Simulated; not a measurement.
All numbers below come from an electronic-structure code, DFT PBE, scalar-relativistic, plane waves, PAW. Settings: cutoff 420 eV, Γ-centred meshes spaced at most about 0.3 Å⁻¹, and about 0.25 Å⁻¹ or finer for metals (2π included), Gaussian smearing. No spin polarisation.

These are static total energies at zero pressure.

Two forms of NaB5 were relaxed alike.

1.

Space group P6/mmm (No. 191). a = 4.356 Å, b = 4.356 Å, c = 2.859 Å, α = 90.00°, β = 90.00°, γ = 120.00°
| atom | site | symmetry | x | y | z |
| --- | --- | --- | --- | --- | --- |
| Na | 1a | 6/mmm | 0.0000 | 0.0000 | 0.0000 |
| B | 2c | -6m2 | 0.3333 | 0.6667 | 0.0000 |
| B | 3g | mmm | 0.5000 | 0.0000 | 0.5000 |

2.

Space group Immm (No. 71). a = 2.437 Å, b = 5.698 Å, c = 7.440 Å, α = 90.00°, β = 90.00°, γ = 90.00°
| atom | site | symmetry | x | y | z |
| --- | --- | --- | --- | --- | --- |
| Na | 2c | mmm | 0.5000 | 0.5000 | 0.0000 |
| B | 8l | m.. | 0.0000 | 0.6512 | 0.2935 |
| B | 2b | mmm | 0.5000 | 0.0000 | 0.0000 |

Question: Which is lower in energy, and by how much?

Answer: Cell 2 is lower, by 0.40 eV/atom. Cell 1 has the CaCu5 type, space group P6/mmm (No. 191), 7.8 Å³/atom and no gap on its mesh; cell 2 has space group Immm (No. 71), 8.6 Å³/atom and no gap. Counting B atoms around Na (those within 1.25 times the shortest such distance or 1.15 times the sum of covalent radii), cell 1 has Na 18 and cell 2 has Na 14. Cell 1 and cell 2 both hold B–B bonds in all directions. The lower one is the more open, so pressure narrows the difference. Even the lower one lies +0.47 eV/atom against the reference forms of the elements (uncorrected), so neither is stable at this level. Both come from invented guesses.

Cells relaxed within their symmetry can be saddle points.
